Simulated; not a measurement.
A run on HfSnO4 on the sites of monoclinic HfO2 (relaxed group P2/c) left the output below. Cell and atoms come from a relaxation with r2SCAN.

The cell given to it:
```xyz
12
Lattice="5.2172 0.0488 0.4233 0.0487 4.8286 0.0057 -0.4641 -0.0021 5.7211" Properties=species:S:1:pos:R:3 pbc="T T T"
Hf    1.0161    2.4251    3.9607
Sn    3.5748    4.8635    5.0914
Hf    3.7856    2.4502    2.1894
Sn    1.2270    0.0119    1.0587
O     1.8400    3.7522    5.2880
O     2.7709    1.3439    3.7304
O     2.9617    1.1232    0.8620
O     2.0309    3.5315    2.4196
O     0.2631    1.3199    2.2754
O     4.8126    3.7782    1.0131
O     4.5386    3.5555    3.8746
O    -0.0109    1.0972    5.1369
```

The log, with set-up remarks and timings taken out:
```
Warning: the atoms were moved onto the symmetric positions of the space group found under crystal.symmetry.tolerance 1.0e-5 (fractional […]
scf.n_extra_bands = 14 over 128 filled bands (N_el = 128.0): the run solves 142 bands
Pseudopotential: Hf, paw_fr, valence charge 26, recommended cutoff 420 eV
Pseudopotential: Sn, paw_fr, valence charge 14, recommended cutoff 420 eV
Pseudopotential: O, paw_fr, valence charge 6, recommended cutoff 420 eV
Crystal: 12 atoms, lattice volume = 145.059 Å³
Basis set: ecut = 420 eV, 2837 PW (Γ)
Symmetry: 4 space group operations + 4 with time reversal
Magnetic group: BNS 13.66 (UNI 73)
k-points: 60 of 144
SCF 1 converged in 12 iterations: F = -48082.455408 eV  dr2 = 6.26e-9
Free energy (F): -48082.455408 eV
Fermi energy:    10.941726 eV
--- Per-component energies (eV) ---
  E_band       = -236.081898
  E_kinetic    = 2627.898537
  E_local      = -16317.166960
  E_nonlocal   = -2161.338749
  E_hartree    = 7636.110107
  E_xc         = -1949.676299
  E_vxc        = -1472.456565
  E_paw        = -23458.743824
  E_vpaw       = 1814.740014
  E_ewald      = -14459.558038
--- Forces (eV/Å), atoms counted from 1 ---
  atom   1  Hf    -0.00312    -0.00001      0.03846
  atom   2  Sn      0.00519      0.00002    -0.06397
  atom   3  Hf      0.00312      0.00001    -0.03846
  atom   4  Sn    -0.00519    -0.00002      0.06397
  atom   5  O     -0.04329    -0.19043    -0.05745
  atom   6  O     -0.05076      0.06554    -0.14117
  atom   7  O       0.04329      0.19043      0.05745
  atom   8  O       0.05076    -0.06554      0.14117
  atom   9  O     -0.07286      0.06544      0.13118
  atom  10  O     -0.05198    -0.19046      0.04958
  atom  11  O       0.07286    -0.06544    -0.13118
  atom  12  O       0.05198      0.19046    -0.04958
--- Stress (GPa, compression-positive) ---
        6.496604      -0.024095       0.022026
       -0.024096       6.164555      -0.001977
        0.022026      -0.001977       6.226785
  P = ⅓ Tr σ = 6.2960 GPa (62.960 kbar)
--- Band table (eV; the first three rows and the last of 60) ---
  k-point 0: bands = […, 10.5035, 10.5035, 10.7016, 10.7016, 10.8552, 10.8552, 10.8715, 10.8715, 14.4074, 14.4074, 15.6960, 15.6960, 16.7712, 16.7712, …]
  k-point 1: bands = […, 10.3221, 10.3221, 10.5562, 10.5562, 10.7243, 10.7243, 10.8818, 10.8818, 15.0149, 15.0149, 15.7950, 15.7950, 16.7319, 16.7319, …]
  k-point 2: bands = […, 10.2916, 10.2916, 10.4256, 10.4256, 10.6532, 10.6532, 10.8804, 10.8804, 15.6431, 15.6431, 15.9999, 15.9999, 16.6151, 16.6151, …]
  k-point 59: bands = […, 10.2885, 10.2885, 10.2885, 10.2885, 10.5826, 10.5826, 10.5826, 10.5826, 15.5905, 15.5905, 15.5905, 15.5905, 16.9830, 16.9830, …]
```

Problem. Write the input file that gave this output, leaving the band path aside.

Solution.
```yaml
crystal:
  # lattice and atoms as above
kpoints:
  mp_grid: { grid: [6, 6, 4] }
hamiltonian:
  xc: pbe
scf:
  occupations: { method: fixed }
  n_extra_bands: 14
magnetization:
  noncollinear: true
  spin_orbit: true
output:
  forces: true
  stress: true
  eigenvalues: true
```
The compression on the r2SCAN cell fits PBE, which tends to larger cells. Each band holds one electron and the count is doubled, so the run is non-collinear with spin-orbit coupling. A single point prints forces and stress when the output block asks for them. The lines shown narrow the functional down without fixing it; this is the one that was run. Keys that only write grids to files are left aside. Keys that aren't typed take their defaults; thresholds and the kind of smearing can't be read off these lines.

Wall time 25 s on 1 × NVIDIA H100 80GB HBM3 with 2 threads of AMD EPYC 7R13 Processor (Zen 3) (shared host); peak host memory 2.1 GiB.

These are computed values for a non-magnetic cell that may be hypothetical; none is a measurement.
